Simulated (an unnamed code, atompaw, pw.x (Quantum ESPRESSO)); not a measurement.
## strontium (Sr): does the PAW (atompaw) potential hold in the solid?

* Element: strontium
* Generator: atompaw 4.2.0.5
* Type: PAW
* Functional: PBE
* Relativity: scalar-relativistic
* Frozen core: [Ar] 3d10
* Valence charge: 10
* Reference configuration: 4s2 4p6 4d0 5s2 5p0
* Partial waves: 4s (bound): rc 2.10 bohr; 5s (bound): rc 3.00 bohr; 4p (bound): rc 2.80 bohr; 5p (bound, empty): rc 2.60 bohr; 4d (bound, empty): rc 3.00 bohr; 4d channel at 1.45 Ry: rc 3.00 bohr
* Local potential: bessel scheme, radius 2.30 bohr
* Core correction: smooth core density matched at 1.75 bohr
* Augmentation charge: sinc compensation charge, radius 2.80 bohr; PAW radius 3.00 bohr; waves and projectors: custom polynom2 7 10 vanderbiltortho

Atomic tests: cutoffs needed: 21 Ry and 45 Ry (the cutoffs (Ry, on a coarse ladder) from which the occupation-weighted sum of valence levels, in a spherical-Bessel basis at the reference potential, stays within 10 and 1 mRy of its value at 400 Ry); ghost test: no extra level below or beside the all-electron valence levels (s, p, d, f tested) (spherical-Bessel basis up to 400 Ry, 20 bohr box); lowest eigenvalue of the overlap operator: 0.41 (s channel).

Crystal test: sc Sr in pw.x 7.5, no spin, 9³ k-points, Fermi–Dirac smearing 0.01 Ry, cutoffs 55/550 Ry. The reference is all-electron LAPW (unnamed code) with the same functional, mesh and smearing; V0 and B0 come from Birch–Murnaghan fits to the pressures at five volumes. Errors are pseudo minus all-electron; Δ is the rms difference of the E(V) curves that follow from these fits, minima aligned, over ±6 % about the mean V0. Mesh and smearing are coarse, so the numbers serve the comparison and aren't converged zero-temperature values; the lattice is a test structure that the element need not adopt.

```json
{"V (Å³/atom)": "55.460", "P all-electron (GPa)": "0.34", "P pseudo (GPa)": "0.40"}
{"V (Å³/atom)": "56.920", "P all-electron (GPa)": "0.15", "P pseudo (GPa)": "0.21"}
{"V (Å³/atom)": "58.379", "P all-electron (GPa)": "-0.03", "P pseudo (GPa)": "0.02"}
{"V (Å³/atom)": "59.838", "P all-electron (GPa)": "-0.18", "P pseudo (GPa)": "-0.14"}
{"V (Å³/atom)": "61.298", "P all-electron (GPa)": "-0.33", "P pseudo (GPa)": "-0.29"}
```

All-electron: a0 = 3.874 Å (V0 = 58.16 Å³/atom), B0 = 6.7 GPa.

Pseudopotential: mean pressure error (GPa): +0.05; a0 (Å): 3.884; a0 error (%): +0.24; B0 error (%): +1.0; Δ (meV/atom): 0.6.

Task: At the middle volume, how do free energy and pressure move when the wave cutoff is lowered (ecutrho held at 550 Ry)?

Result:

```csv
cutoff (Ry),shift of F (meV/atom),shift of P (GPa)
25,+66.4,+0.00
33,+22.5,-0.28
44,+8.9,-0.12
```

The 8 pw.x runs together took about 4.4 min on one core of a shared server CPU.
